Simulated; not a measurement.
Is this ZrTi5C6 stable against decomposition?

Method: DFT PBE, scalar-relativistic, plane waves, PAW. Settings: cutoff 420 eV, Γ-centred meshes spaced at most about 0.3 Å⁻¹, and about 0.25 Å⁻¹ or finer for metals (2π included), Gaussian smearing. No spin polarisation.

The zero of energy is the elements' standard structures at the same level; no fitted shifts are applied.

Temperature and zero-point effects are left out. The reference form of C is held partly by dispersion forces, which this level lacks.

The competitors are the elements and 10 reference phases of this chemical system (from databases or known types, among them Ti2C, Ti3C2, Ti8C5, TiC, Zr10C9, ZrC, ZrTi, ZrTi2), relaxed at the same level; other known phases may be missing.

The candidate was reached from: Zr and Ti ordered on rock salt sites.

```
Zr Ti C
1.0
     3.12392    0.00000    0.00000
     0.00000    3.12392    0.00000
     0.00000    0.00000   13.17987
Zr Ti C
1 5 6
Direct
  0.00000 0.00000 0.00000
  0.00000 0.00000 0.66264
  0.50000 0.50000 0.82515
  0.50000 0.50000 0.17485
  0.00000 0.00000 0.33736
  0.50000 0.50000 0.50000
  0.00000 0.00000 0.82457
  0.50000 0.50000 0.00000
  0.00000 0.00000 0.17543
  0.50000 0.50000 0.33669
  0.00000 0.00000 0.50000
  0.50000 0.50000 0.66331
```

The lowest competing mixture at this composition:

```json
{"phase": "TiC", "space group": "Fm-3m (No. 225)", "source": "textbook type", "share of atoms": "0.8333", "ΔE_f (eV/atom)": "-0.831"}
{"phase": "ZrC", "space group": "Fm-3m (No. 225)", "source": "textbook type", "share of atoms": "0.1667", "ΔE_f (eV/atom)": "-0.858"}
```

Task: What are the hull's energy here, the candidate's formation energy and its margin?

Result: The hull lies at -0.836 eV/atom, the weighted sum of the last column. The candidate has -0.784 eV/atom, which is 52 meV/atom above it (51 meV/atom from unrounded values). The candidate matches no cell in the subsets of the Crystallography Open Database and the Materials Project at hand. It is metastable at best. Checks: no imaginary mode on a 2×2×1 q mesh.
